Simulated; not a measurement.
# Structure relaxation of CsW3

Method: DFT PBE, scalar-relativistic, plane waves, PAW. Cutoff 420 eV, Γ-centred k mesh, Gaussian smearing, no spin polarisation in the final step.

CsW3 was placed on the A15 structure type (Pm-3n, No. 223), with Cs in place of Si, W in place of Cr, at a guessed volume.

```xyz
8
Lattice="5.7870 0.0000 0.0000 0.0000 5.7870 0.0000 0.0000 0.0000 5.7870" Properties=species:S:1:pos:R:3 pbc="T T T"
Cs    0.0000    0.0000    0.0000
Cs    2.8935    2.8935    2.8935
W     0.0000    2.8935    1.4467
W     0.0000    2.8935    4.3402
W     1.4467    0.0000    2.8935
W     4.3402    0.0000    2.8935
W     2.8935    4.3402    0.0000
W     2.8935    1.4467    0.0000
```

Cell and atoms relax at zero pressure; the relaxation can't lower the symmetry of the start. After a coarse first stage the cell is made exact in the group found at 0.06 Å.

Energies over the elements count from the elements' standard structures at the same level, with no empirical corrections.

**Question.** Describe the relaxed structure.

**Answer.** It keeps Pm-3n (No. 223). The result has the A15 structure. Conventional cell: a = 5.337 Å. Cs has 12 W at 2.98 Å; W has 2 W at 2.67 Å, 4 Cs at 2.98 Å and 8 W at 3.27 Å.

```
Cs W
1.0
     5.33656    0.00000    0.00000
     0.00000    5.33656    0.00000
     0.00000    0.00000    5.33656
Cs W
2 6
Direct
  0.00000 0.00000 0.00000
  0.50000 0.50000 0.50000
  0.00000 0.50000 0.25000
  0.00000 0.50000 0.75000
  0.25000 0.00000 0.50000
  0.75000 0.00000 0.50000
  0.50000 0.75000 0.00000
  0.50000 0.25000 0.00000
```

**Question.** What are its volume, energy, density and gap?

**Answer.** The volume per atom is 19.00 Å³, the density is 14.96 g/cm³ and the energy over the elements is 2.49 eV/atom. The gap on the 8×8×8 mesh is 0 eV (a metal).

The final run used a 8×8×8 mesh on its 8-atom cell and 0.10 eV smearing. The k mesh leaves about 4 meV/atom of noise in metals. Spin–orbit coupling is left out. Symmetry constrained the relaxation, so the result can be a saddle point.

Cost: 3 runs of about 2.4 core-minutes in all, on Arm Neoverse V2 (shared hosts).